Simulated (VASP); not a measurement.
## From VASP inputs to the unnamed code: CsI (distorted CsCl)

INCAR

```
IBRION = -1
ENCUT = 520
ISMEAR = -1
NSW = 0
GGA = PE
EDIFF = 1E-7
LCHARG = .FALSE.
NELM = 120
SIGMA = 0.02
LREAL = .FALSE.
LWAVE = .FALSE.
LASPH = .TRUE.
NBANDS = 15
ISIF = 2
PREC = Accurate
```

KPOINTS

```
KPOINTS created by Atomic Simulation Environment
0
Gamma
4 4 4
0 0 0
```

POSCAR

```
Cs I
 1.0000000000000000
     4.6524000000000001   -0.0196000000000000   -0.0444000000000000
    -0.0196000000000000    4.6573000000000002   -0.0467000000000000
    -0.0444000000000000   -0.0467000000000000    4.7313999999999998
 Cs  I
   1   1
Cartesian
  0.0067742000000000  4.5439834100000001  4.6094772199999996
  2.3830680000000002  2.5636455100000002  2.1959706799999998
```

VASP ran with the recommended PBE PAW datasets (16 valence electrons in the cell).

**Question.** Write an unnamed-code input for this cell and level of theory.

**Answer.** 

```yaml
crystal:
  lattice:
    - [4.6524, -0.0196, -0.0444]
    - [-0.0196, 4.6573, -0.0467]
    - [-0.0444, -0.0467, 4.7314]
  atoms:
    - { symbol: Cs, position: [0.015, 0.9856, 0.9841] }
    - { symbol: I, position: [0.5191, 0.5574, 0.4745] }
kpoints:
  mp_grid: { grid: [4, 4, 4] }
hamiltonian:
  xc: pbe
scf:
  occupations: { method: fermi_dirac, width: 0.02 }
  n_extra_bands: 4
output:
  forces: true
  stress: true
  eigenvalues: true
```

Other inputs would serve too.

```json
{"": "gap between bands v and c on the k mesh", "VASP": "3.65 eV", "unnamed code": "3.66 eV"}
{"": "least direct gap on the k mesh", "VASP": "3.74 eV", "unnamed code": "3.75 eV"}
{"": "pressure", "VASP": "0.2 GPa", "unnamed code": "0.2 GPa"}
{"": "largest force", "VASP": "0.17 eV/Å", "unnamed code": "0.17 eV/Å"}
```

Datasets and cutoffs are each program's own. VASP's cell holds 16 valence electrons and the unnamed code's 26. The unnamed code's stress includes a Pulay correction; VASP's doesn't.

Timing: the PBE single point behind this (2 atoms in its input) took 36 s of wall time on one MPI rank of Intel Xeon Platinum 8488C. Launch command: `mpirun -np 1 vasp_std`. The host was shared with other jobs.
